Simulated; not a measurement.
**Notes on BaSi$_{2}$**

```
Si Ba
1.0
     4.15832    0.00000    0.00000
     2.09892    3.56443    0.00000
     0.00000    0.00000   18.63324
Si Ba
4 2
Direct
  0.29447 0.28122 0.05689
  0.18808 0.30377 0.36051
  0.61573 0.71769 0.08590
  0.58620 0.63552 0.39025
  0.99891 0.99761 0.24449
  0.96557 0.95573 0.52476
```

Single point with r2SCAN, no spin polarisation. Cutoff 500 eV, PAW datasets, 5×5×1 (shifted by 0.5, 0, 0 steps) k mesh, fermi-dirac filling (width 0.0311 eV).

- Formation energy: 0.23 eV an atom against the elements' usual phases (free molecules for gases, crystals otherwise, with no correction for O₂ or N₂), so at this geometry it isn't bound against them. Relaxing would lower it.
- Electronic structure: It is a metal, with about 4.1 states/eV a cell as the mean within 0.25 eV of the Fermi level.
- Forces: The largest is on Si3: 4.83 eV/Å, components (-0.33, -4.73, 0.91). It makes 171° with the line to a nearest neighbour, Si1 at 2.09 Å, pointing away from it.

Origin: a slab in vacuum, so it need not be a known compound. Caveats: the exchange-correlation potential is rough where the density is thin; the k mesh is coarse if the cell is a metal; atoms or cell far from equilibrium; stress is the mean over slab and vacuum.

Timing: the run behind this (6 atoms in its input) took 42 s of wall time on 2 threads (processor not recorded). The program was a development build.
